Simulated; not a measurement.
InGaP2, ordered on the zincblende lattice (P-4m2) with 4 atoms a cell, relaxed with r2SCAN: 8 runs in a PAW code, each a construction of maximally localised Wannier functions. It is tetragonal, P-4m2 (No. 115); conventional cell a = 4.004 Å, c = 5.713 Å, 22.90 Å³ an atom. Ga is surrounded by 4 P at 2.39 Å; P is surrounded by 2 Ga at 2.39 Å and 2 In at 2.53 Å; In is surrounded by 4 P at 2.53 Å. No spin polarisation and no zero-point or thermal motion; the cell was built from a prototype and may be hypothetical.

```
CELL_PARAMETERS angstrom
4.00433 0.00000 0.00000
0.00000 4.00433 0.00000
0.00000 0.00000 5.71260
ATOMIC_POSITIONS crystal
Ga 0.00000 0.00000 0.00000
P 0.00000 0.50000 0.22865
In 0.50000 0.50000 0.50000
P 0.50000 0.00000 0.77135
```

Windows count from the top of the filled bands; a dash means that no such window was set (without an outer window there is no disentanglement). Rows marked drawn have settings drawn at random (some not listed).

```tsv
functional	SCF mesh	trial orbitals	functions	mesh	window (eV)	frozen (eV)	settings	Ω total (Å²)	Ω invariant (Å²)	largest spread (Å²)	least projectability	interpolation miss of the model's filled bands (eV, to the nearest computed level)
PBE	6×6×4	P s, P p	8	4×4×4	–	–	drawn	16.08	14.80	2.07	0.71	0.316
PBE	6×6×4	P s, P p	8	4×4×2	–	–	chosen	15.18	13.75	1.96	0.71	0.405
PBE	6×6×4	P s, P p	8	6×6×4	–	–	chosen	17.15	15.90	2.21	0.71	0.154
PBE	6×6×4	P p	6	4×4×4	–	–	chosen	18.87	17.90	3.19	0.53	0.311
r2SCAN	6×6×4	P s, P p	8	4×4×4	–	–	chosen	15.72	14.45	2.03	0.73	0.295
r2SCAN	6×6×4	P p	6	4×4×4	–	–	chosen	18.40	17.49	3.10	0.55	0.290
HSE06	4×4×4	P s, P p	8	4×4×4	–	–	chosen	15.21	13.98	1.96	0.75	–
PBE	6×6×4	P s, P p	8	3×3×3	–	–	drawn	14.71	13.38	1.90	0.73	0.520
```

A dash in the last column means that the miss wasn't evaluated.

For P s, P p with PBE the spread goes 15.18 Å² (4×4×2), 17.15 Å² (6×6×4): finite differences on a coarse mesh understate it.

The runs are scalar-relativistic, without spin-orbit coupling.

Cost: 8 timed runs behind this (inputs of 4 atoms) needed 5.1 s to 2.3 min of wall time each (median 5.7 s), on 4 threads of Arm Neoverse V1. Launch command: `dft run input.yaml --threads 4 --pin off --max-ram 3686MiB --backend cpu --events-out ev --progress --plain --runs-dir out`. The hosts were shared, and the program was a development build.
